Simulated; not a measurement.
**How an unstable BeS structure lowers its energy**

These are results of DFT PBE, scalar-relativistic, plane waves, PAW, not measurements. All cells share a 420 eV cutoff and Γ-centred k meshes spaced at most 0.3 Å⁻¹ (0.19 for metals, 2π included).

The start was the NaTl (B32) type (Fd-3m, No. 227), relaxed within its symmetry. A cell of 8 atoms (2 times the primitive one) was then disturbed at random, relaxed without symmetry and relaxed once more on a fine mesh. The k mesh leaves about 4 meV/atom of noise in metals. Weakly bound directions are ill-defined at this level, which has no dispersion term.

Before:

```cif
data_structure
_symmetry_space_group_name_H-M 'Fd-3m:1'
_symmetry_Int_Tables_number 227
_cell_length_a 5.9181
_cell_length_b 5.9181
_cell_length_c 5.9181
_cell_angle_alpha 90.000
_cell_angle_beta 90.000
_cell_angle_gamma 90.000
_cell_volume 207.28
loop_
_atom_site_label
_atom_site_type_symbol
_atom_site_symmetry_multiplicity
_atom_site_Wyckoff_symbol
_atom_site_fract_x
_atom_site_fract_y
_atom_site_fract_z
_atom_site_occupancy
Be1 Be 8 a 0.50000 0.00000 0.50000 1
S1 S 8 b 0.00000 0.00000 0.50000 1
```

After:

Space group P-1 (No. 2). a = 3.481 Å, b = 3.482 Å, c = 6.479 Å, α = 88.58°, β = 89.54°, γ = 90.00°
```
atom site symmetry x y z
  Be    2i         1  0.2500  0.2500  0.5001
   S    2i         1  0.7528  0.2586  0.3118
```

**Question.** Is this a distortion of the same structure or a reconstruction, and what lowers the energy?

**Answer.** A reconstruction, from Fd-3m (No. 227) to P-1 (No. 2). Be–S bonds form, at 2.12 Å where the closest pair was 2.56 Å apart; the metal becomes a semiconductor on the mesh (3.71 eV).

**Question.** What does it gain?

**Answer.** 1797 meV/atom, with the volume going from 12.95 to 19.63 Å³/atom. Against the elements the energy goes from 0.87 to -0.93 eV/atom.

This form isn't the usual stable structure of the compound.

Cost: 4 runs of about 20 core-minutes in all, on Arm Neoverse V2 (shared hosts).